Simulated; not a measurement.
## Rb3As and its competing phases

Level of theory: DFT PBE, scalar-relativistic, plane waves, PAW. All cells share a 420 eV cutoff and Γ-centred k meshes spaced about 0.3 Å⁻¹ or finer (0.25 for metals, 2π included). No spin polarisation.

Formation energies are uncorrected and refer to the elements' standard structures at the same level.

All energies are static (0 K, no zero-point motion). The reference form of As is held partly by dispersion forces, which this level lacks.

The competitors are the elements and 4 reference phases of this chemical system (from databases or known types: Rb2As3, Rb3As, Rb3As11, RbAs), relaxed at the same level; some compounds that the part of the Crystallography Open Database at hand lists (Rb3As7) aren't among them, so the margin is a lower bound.

The candidate was reached from: a relaxed cell, shaken at random and relaxed again.

```
Rb As
1.0
     6.92113    0.00000    0.00000
     0.00000    6.20678    0.00000
    -0.00718    0.00000   10.74890
Rb As
6 2
Direct
  0.40441 0.75000 0.41813
  0.41704 0.25000 0.91485
  0.59559 0.25000 0.58187
  0.58296 0.75000 0.08514
  0.99744 0.25000 0.24556
  0.00256 0.75000 0.75444
  0.50331 0.75000 0.74980
  0.49669 0.25000 0.25020
```

Question: Is it stable, and against what?

Answer: Not the lowest form: another structure of the same formula lies lower. Its formation energy is -0.231 eV/atom. The lowest competing phase at this composition is this:

```
phase         space group  source  share of atoms  ΔE_f (eV/atom)
Rb3As  P6_3/mmc (No. 194)     COD          1.0000          -0.264
```

The candidate lies 33 meV/atom above this phase. Its margin to the true hull is at least that. The candidate matches no cell in the subsets of the Crystallography Open Database and the Materials Project at hand. Such a margin is small enough for a metastable phase. Phonons aren't part of this comparison.
